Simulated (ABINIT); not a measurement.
VSe:

```
V Se
1.0
     3.31951    0.00000    0.00000
     0.00000    3.31951    0.00000
     0.00000    0.00000    3.31951
V Se
1 1
Cartesian
  0.0000 0.0000 0.0000
  1.6598 1.6598 1.6598
```

The cell comes from a database or a generator and needn't be the stable form of this composition.

Program: ABINIT 10.8.3 (patched build). Alike in all runs: task single point; spin collinear, ferromagnetic start; cell as given; k mesh 6 × 6 × 6; smearing gaussian 0.05 eV.

Q: Order these runs on this cell by their pressure, lowest first.
A. level PBEsol+U; potentials or basis JTH PAW PBE v2.0; U V d U = 8 eV; cutoff (eV) 408; fine-grid cutoff 816.342 eV
B. level r2SCAN+U; potentials or basis JTH PAW PBE v2.0; U V d U = 1 eV; cutoff (eV) 435; fine-grid cutoff 870.764 eV
C. level LDA+U; potentials or basis JTH PAW LDA v2.0; U V d U = 8 eV; cutoff (eV) 408; fine-grid cutoff 816.342 eV

A: B (-4.2 GPa), C (-2.5 GPa), A (0.4 GPa).

Caveats: the PAW data sets were made with another functional, which shifts forces and pressure a little (some runs).

Runs at the PBE level aren't shown here.

Wall times with 2 atoms in the input: LDA+U single point, 8.6 s; PBEsol+U single point, 21 s; r2SCAN+U single point, 58 s. They ran on one thread of Intel Xeon 6975P-C (Granite Rapids). Launch command: `abinit run.abi > log 2>&1`. This isn't a like-for-like benchmark. The hosts were shared with other jobs.
